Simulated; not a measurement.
A trial cell of Cd5HgSe6, before relaxation:

```
Cd Hg Se
1.0
     4.20995    0.00000    0.00000
     0.00000    4.20995    0.00000
     0.00000    0.00000   17.86131
Cd Hg Se
5 1 6
Direct
  0.00000 0.00000 0.83333
  0.00000 0.00000 0.16667
  0.50000 0.50000 0.33333
  0.00000 0.00000 0.50000
  0.50000 0.50000 0.66667
  0.50000 0.50000 0.00000
  0.50000 0.00000 0.91667
  0.00000 0.50000 0.08333
  0.50000 0.00000 0.25000
  0.00000 0.50000 0.41667
  0.50000 0.00000 0.58333
  0.00000 0.50000 0.75000
```

Computed with DFT PBE, scalar-relativistic, plane waves, PAW. Cutoff 420 eV, Gaussian smearing, Γ-centred meshes. Cell and atoms relax first on a coarse mesh and then on a converged one. In between, the cell is made exact in the group found at 0.06 Å. The steps can't lower the symmetry of their start. No spin polarisation.

A guess keeps its type if space group and coordination stay and the shape of the cell changes little (axis ratios within about 15 %, angles within 6°); the volume may change.

Task: Does this structure survive the relaxation?

Result: It keeps its type. The symmetry stays P-4m2 (No. 115). The volume per atom grows by 13.3 %, from 26.4 to 29.9 Å³. The shortest distance goes from 2.58 Å (Cd–Se and Hg–Se) to 2.68 Å (Cd–Se). The ratio c/a of the conventional cell changes by a factor of 1.00. Counting neighbours within 15 % of an atom's shortest distance, the start has Cd 4, Hg 4, Se 4 and the end Cd 4, Hg 4, Se 4.

The zero of energy is the elements' standard structures at the same level; no fitted shifts are applied. The references include crystalline Hg.

Task: At what energy does it end?

Result: −0.562 eV/atom. A negative formation energy is needed for stability but isn't enough: competing phases decide.

The last run used an 8×8×2 mesh (in the run's order of axes) for its 12-atom cell and Gaussian smearing of 0.01 eV. Spin–orbit coupling, which can matter for Hg, is left out. The reference form of Se is held partly by dispersion forces, which this level lacks. A structure relaxed within its symmetry needn't be a true minimum.

Wall time of the runs with 12 atoms in the input, where recorded: PBE single point, 37 s; PBE cell relaxation (2 runs), 3.3 to 18 min each. They ran on one thread of Intel Xeon at 2.5 GHz (Skylake/Cascade Lake). Launch command: `dft run input.yaml --threads 1 --pin off --max-ram 2560MiB --backend cpu --events-out ev --progress --plain --runs-dir out`. Each time covers all that its run computed. The hosts were shared, so the times are rough. The program was a development build.
